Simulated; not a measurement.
Crystal: WC.

```xyz
2
Lattice="1.6403 -2.1180 0.0000 1.6403 2.1180 0.0000 0.0000 0.0000 4.3094" Properties=species:S:1:pos:R:3 pbc="T T T"
W     1.6403    0.0000    2.1547
C     0.0000    0.0000    0.0000
```

The cell was built by a generator and needn't be a form met in nature.

| Item | Value |
| --- | --- |
| Program | unnamed code |
| Task | relaxation of cell and atoms |
| Functional | PBEsol |
| Dispersion | D3(BJ) |
| Potentials or basis | built-in PAW |
| Cutoff | 420 eV (not typed: the program's choice for these potentials) |
| k mesh | 10 × 10 × 6 |
| Occupations | fermi-dirac, width 0.05 eV |
| Spin | no spin polarisation |

At the start: volume 14.97 Å³/atom.

Task: Where does the relaxation end?

Result: It ends after 18 steps and the volume is 11.04 Å³/atom (-26.3 %); space group Cmmm (No. 65, to 0.05 Å).

The path:
```tsv
step	energy change (eV)	largest force (eV/Å)	volume (Å³)
1	0.0000	0.0000	29.94
2	-0.8834	0.0000	27.33
3	-1.6922	0.0000	25.07
4	-2.4688	0.0000	23.29
5	-3.1633	0.0000	21.88
6	-3.7252	0.0000	20.83
7	-4.1333	0.0000	20.82
8	-4.2815	0.0000	21.29
9	-4.3450	0.0000	21.29
10	-4.3598	0.0000	22.14
11	-4.3639	0.0000	22.08
12	-4.3645	0.0000	21.95
13	-4.3646	0.0000	21.99
14	-4.3646	0.0000	21.99
15	-4.3733	0.0000	21.99
16	-4.3738	0.0000	22.06
17	-4.3737	0.0000	22.07
18	-4.3739	0.0000	22.07
```

Final structure:
```
W C
1.0
     1.46659   -2.52040    0.00000
     1.46659    2.52040    0.00000
     0.00000    0.00000    2.98574
W C
1 1
Direct
  0.50000 0.50000 0.50000
  0.00000 0.00000 0.00000
```

Caveat: the volume moved by over 15 %; the plane-wave basis is chosen anew once the cell has moved, so the energies of steps on either side of that aren't comparable; pairwise dispersion overbinds metals, which lowers pressure and volume; the PAW data sets come from PBE, with cores solved anew for the run's functional, which leaves a small shift of forces and pressure.

The PBEsol+D3(BJ) cell relaxation behind this (2 atoms in its input) needed 30 s of wall time on 2 threads of Arm Neoverse V1, with a peak memory of 0.34 GiB. Command: `dft run input.yaml --threads 2 --pin off --max-ram 5632MiB --backend cpu --events-out ev --progress --plain --runs-dir out`. The host was shared with other jobs. The program was a development build.
